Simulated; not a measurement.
These are results of DFT PBE, scalar-relativistic, plane waves, PAW, and for the lanthanide a 4f-in-core norm-conserving potential, in the program, not measurements. All cells share a 690 eV cutoff and Γ-centred k meshes spaced at most about 0.3 Å⁻¹ (about 0.25 or finer for metals, 2π included). No spin polarisation.

Temperature and zero-point effects are left out.

Two relaxed structures of HoO3:

A.

Space group Fm-3m (No. 225). a = 5.529 Å, b = 5.529 Å, c = 5.529 Å, α = 90.00°, β = 90.00°, γ = 90.00°
| atom | site | symmetry | x | y | z |
| --- | --- | --- | --- | --- | --- |
| Ho | 4a | m-3m | 0.0000 | 0.0000 | 0.0000 |
| O | 8c | -43m | 0.2500 | 0.7500 | 0.7500 |
| O | 4b | m-3m | 0.5000 | 0.0000 | 0.0000 |

B.

Space group P-6m2 (No. 187). a = 3.966 Å, b = 3.966 Å, c = 4.352 Å, α = 90.00°, β = 90.00°, γ = 120.00°
```tsv
atom	site	symmetry	x	y	z
Ho	1b	-6m2	0.0000	0.0000	0.5000
O	1a	-6m2	0.0000	0.0000	0.0000
O	2i	3m.	0.6667	0.3333	0.6700
```

Task: Which is lower in energy, and by how much?

Result: B is lower, by 295 meV/atom. A has the BiF3 (D0_3) type, space group Fm-3m (No. 225), 10.6 Å³/atom and no gap on its mesh; B has space group P-6m2 (No. 187), 14.8 Å³/atom and no gap. Counting O atoms around Ho (those within 1.25 times the shortest such distance or 1.15 times the sum of covalent radii, 1.27 where that leaves under three; a plus sign parts nearer from farther groups), A has Ho 8+6 and B has Ho 2+6. B holds O–O pairs (shortest 1.48 Å, as in peroxide); in A the shortest O–O distance is 2.39 Å. The lower one is the more open, so pressure narrows the difference. In A, Ho has 8 O at 2.39 Å and 6 O at 2.76 Å; around O on a site of symmetry -43m lie 4 Ho at 2.39 Å, 4 O at 2.39 Å and 6 O at 2.76 Å; around O on a site of symmetry m-3m lie 8 O at 2.39 Å and 6 Ho at 2.76 Å. In B, Ho is surrounded by 2 O at 2.18 Å and 6 O at 2.41 Å; O on a site of symmetry -6m2 has 2 Ho at 2.18 Å and 6 O at 2.70 Å; around O on a site of symmetry 3m lie 1 O at 1.48 Å, 3 Ho at 2.41 Å and 3 O at 2.70 Å. Both come from invented guesses.

In Fm-3m, P-6m2 an odd number of valence electrons (the lanthanide is held trivalent, its 4f shell in the core) allows no gap without spin; another valence of the lanthanide, a larger cell or a magnetic state could open one. A magnetic state wasn't ruled out in cells without spin, among them Fm-3m, P-6m2. Cells relaxed within their symmetry can be saddle points.

The lanthanide is trivalent by construction, without f bands, f moments or other valences.
